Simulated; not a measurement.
# LaNi2Si2 (ThCr2Si2 type): equation of state

One table from this session's results is given with a row withheld; the runs are named, their logs left out.

Computed with an electronic-structure code (DFT PBE, scalar-relativistic, plane waves, PAW, unless a step's input says otherwise).

### The starting structure

The structure is tetragonal, space group I4/mmm (No. 139). Conventional cell: a = 4.119 Å, b = 4.119 Å, c = 9.690 Å, α = 90.00°, β = 90.00°, γ = 90.00°. La (site symmetry 4/mmm) is surrounded by 8 Ni at 3.18 Å and 10 Si at 3.18 to 3.56 Å. Ni (site symmetry -4m2) has 4 Si at 2.35 Å as nearest neighbours. Si (site symmetry 4mm) is surrounded by 4 Ni at 2.35 Å and 1 Si at 2.58 Å and 4 La at 3.18 Å.

As a file:

```
CELL_PARAMETERS angstrom
-2.05953 2.05953 4.84521
2.05953 -2.05953 4.84521
2.05953 2.05953 -4.84521
ATOMIC_POSITIONS crystal
La 0.00000 0.00000 0.00000
Ni 0.75000 0.25000 0.50000
Ni 0.25000 0.75000 0.50000
Si 0.36710 0.36710 0.00000
Si 0.63290 0.63290 0.00000
```

This cell comes from an earlier session at PBE: 16.441 Å³/atom at 0.02 GPa, on a 10×10×10 mesh.

Volume factors to run: 0.980, 1.020, 0.960, 1.040, 1.070, 1.100, 0.945.

Set-up of the first run:

Contents of input.yaml:

```yaml
crystal:
  lattice:
    - [-2.04571082, 2.04571082, 4.8126872433]
    - [2.04571082, -2.04571082, 4.8126872433]
    - [2.04571082, 2.04571082, -4.8126872433]
  atoms:
    - { symbol: La, position: [0.0, 0.0, 0.0] }
    - { symbol: Ni, position: [0.75, 0.25, 0.5], spin: 0.05 }
    - { symbol: Ni, position: [0.25, 0.75, 0.5], spin: 0.05 }
    - { symbol: Si, position: [0.3671033456, 0.3671033456, 0.0] }
    - { symbol: Si, position: [0.6328966544, 0.6328966544, 0.0] }
basis:
  ecutwfc: 420
  ecutrho_ratio: 4
kpoints:
  mp_grid: { grid: [10, 10, 10] }
hamiltonian:
  xc: pbe
scf:
  occupations: { method: gaussian, width: 0.05 }
output:
  forces: true
  stress: true
  eigenvalues: true
  populations: true
magnetization:
  spin_polarized: true
relax:
  f_tol: 0.01
  max_steps: 40
  cell: { stress_tol: 0.1, fix: [volume] }
```

On the command line:

```console
$ dft run input.yaml --threads 4 --pin off --max-ram 8192MiB --backend cpu --events-out ev --progress --plain --runs-dir out
```

Steps of the session up to this table: At 0.980 of the relaxed volume; Scaling the volume by 1.020; Scaling the volume by 0.960; Scaling the volume by 1.040; Volume × 1.070; Scaling the volume by 1.100; At 0.945 of the relaxed volume.

One table of the session follows, with a row left open; its other results are not shown here.

```
volume (Å³/atom)  energy (meV/atom)  pressure (GPa)
          15.537              20.69            7.75
          15.784              10.62            5.39
          16.113               2.55            2.54
          16.441               0.00            0.02
          16.770                  ?               ?
          17.099               8.91           -4.18
          17.592              25.68           -6.64
          18.086              49.02           -8.49
```

**Question.** Estimate the row for volume (Å³/atom) = 16.770.

Worked estimate for «energy (meV/atom)». A straight line through the neighbours (16.441, 0.00) and (17.099, 8.91) gives 0.00 + (8.91 − 0.00) × (16.770 − 16.441) / (17.099 − 16.441) = 4.46; a parabola fitted to 4 rows on both sides gives 2.42.

**Answer.** energy (meV/atom): 2.32; pressure (GPa): -2.22. In «energy (meV/atom)» the line misses by +2.14 and the parabola by +0.10.

volume (Å³/atom), energy (meV/atom) and a bar:
```
    15.54       20.7 #############
    15.78       10.6 ######
    16.11        2.6 ##
    16.44        0.0 
    16.77        2.3 #
    17.10        8.9 #####
    17.59       25.7 ################
    18.09       49.0 ##############################
```

Limits of these values: Warnings in the runs' records: seeded moment not kept, stability check not made.

Cost: 8 of the runs behind this (inputs of 5 atoms) took 49 to 61 s of wall time each (median 55 s), on 4 threads of Arm Neoverse V1. The hosts were shared, and the program was a development build.
